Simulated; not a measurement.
## Relaxing SiS2 in the fluorite type

First guess:

```
CELL_PARAMETERS angstrom
0.00000 2.55533 2.55533
2.55533 0.00000 2.55533
2.55533 2.55533 0.00000
ATOMIC_POSITIONS crystal
Si 0.00000 0.00000 0.00000
S 0.25000 0.25000 0.25000
S 0.75000 0.75000 0.75000
```

The calculation used an electronic-structure code, DFT, PBE, PAW with the program's default frozen-core files, scalar-relativistic.

Cell and atoms relax within the symmetry of the start on a 14×14×14 k mesh with 0.05 eV Fermi–Dirac smearing.

The start is built from a prototype, known or not as a phase of this compound; the cutoff is 420 eV.

What is the pressure of the first guess?

80.2 GPa.

What does it relax to?

a = 5.931 Å, b = 5.931 Å, c = 5.931 Å, α = 90.00°, β = 90.00°, γ = 90.00° (conventional cell), 17.38 Å³ per atom:
```cif
data_structure
_symmetry_space_group_name_H-M 'Fm-3m'
_symmetry_Int_Tables_number 225
_cell_length_a 5.9308
_cell_length_b 5.9308
_cell_length_c 5.9308
_cell_angle_alpha 90.000
_cell_angle_beta 90.000
_cell_angle_gamma 90.000
_cell_volume 208.61
loop_
_atom_site_label
_atom_site_type_symbol
_atom_site_symmetry_multiplicity
_atom_site_Wyckoff_symbol
_atom_site_fract_x
_atom_site_fract_y
_atom_site_fract_z
_atom_site_occupancy
Si1 Si 4 a 0.00000 0.00000 0.00000 1
S1 S 8 c 0.25000 0.75000 0.75000 1
```

How much energy does the relaxation release?

1067 meV/atom.

Run time: the run behind this (3 atoms in its input) needed 41 s of wall time on one thread (processor not recorded). The program was a development build.
